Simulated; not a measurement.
# Equation of state of sodium, fcc

Theory: DFT, revPBE, plane waves (420 eV) with PAW, scalar-relativistic. The PAW files were generated under PBE, with cores re-solved for the functional.

The cell is scaled uniformly from the relaxed one, with fractional coordinates and shape fixed. Energies are extrapolated to zero smearing, pressures are those at the given smearing. Magnetic state: spin not included.

| V (Å³/atom) | E − E₀ (meV/atom) | P (GPa) |
| --- | --- | --- |
| 34.673 | 15.0 | 1.14 |
| 36.249 | 6.2 | 0.69 |
| 37.826 | 1.5 | 0.32 |
| 39.402 | 0.0 | 0.02 |
| 40.978 | 1.3 | -0.24 |
| 42.554 | 4.9 | -0.45 |
| 44.130 | 10.3 | -0.62 |

(1) Fit a third-order Birch-Murnaghan equation.

Answers

(1) V₀ = 39.40 Å³/atom, B₀ = 6.9 GPa, B₀′ = 3.6.

Timing: 7 timed runs behind this (revPBE equation of state) took 1.6 to 2.7 s of wall time each (median 1.7 s), on 2 threads (processor not recorded). The program was a development build.
